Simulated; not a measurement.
# What a trial cell of CuB3 relaxes into

All numbers below come from DFT r2SCAN, scalar-relativistic, plane waves, PAW. Cutoff 500 eV, Γ-centred k mesh, Gaussian smearing, no spin polarisation in the final step.

The start puts CuB3 on the A15 structure type (Pm-3n, No. 223), with Cu in place of Si, B in place of Cr, at a guessed volume.

```
CELL_PARAMETERS angstrom
4.05644 0.00000 0.00000
0.00000 4.05644 0.00000
0.00000 0.00000 4.05644
ATOMIC_POSITIONS crystal
Cu 0.00000 0.00000 0.00000
Cu 0.50000 0.50000 0.50000
B 0.00000 0.50000 0.25000
B 0.00000 0.50000 0.75000
B 0.25000 0.00000 0.50000
B 0.75000 0.00000 0.50000
B 0.50000 0.75000 0.00000
B 0.50000 0.25000 0.00000
```

Cell and atoms relax at zero pressure; the relaxation can't lower the symmetry of the start. After a coarse first stage the cell is made exact in the group found at 0.06 Å.

The zero of energy is the elements' standard structures at the same level; no fitted shifts are applied.

(1) Describe the relaxed structure.

(2) What are its volume, energy, density and gap?

Results:

(1) It keeps Pm-3n (No. 223). The result has the A15 structure. Conventional cell: a = 3.944 Å. Cu has 12 B at 2.20 Å; B has 2 B at 1.97 Å, 4 Cu at 2.20 Å and 8 B at 2.42 Å.

Space group Pm-3n (No. 223). a = 3.944 Å, b = 3.944 Å, c = 3.944 Å, α = 90.00°, β = 90.00°, γ = 90.00°
| atom | site | symmetry | x | y | z |
| --- | --- | --- | --- | --- | --- |
| Cu | 2a | m-3. | 0.0000 | 0.0000 | 0.0000 |
| B | 6c | -4m.2 | 0.0000 | 0.5000 | 0.2500 |

(2) The volume per atom is 7.67 Å³, the density is 5.19 g/cm³ and the energy over the elements is 1.30 eV/atom. The gap on the 10×10×10 mesh is 0 eV (a metal).

The final run used a 10×10×10 mesh on its 8-atom cell and 0.10 eV smearing. For metals, differences of a few meV/atom aren't resolved. A structure relaxed within its symmetry needn't be a true minimum.

Cost: 3 runs of about 0.78 core-minutes in all, on Intel Xeon 6975P-C (Granite Rapids) (shared hosts).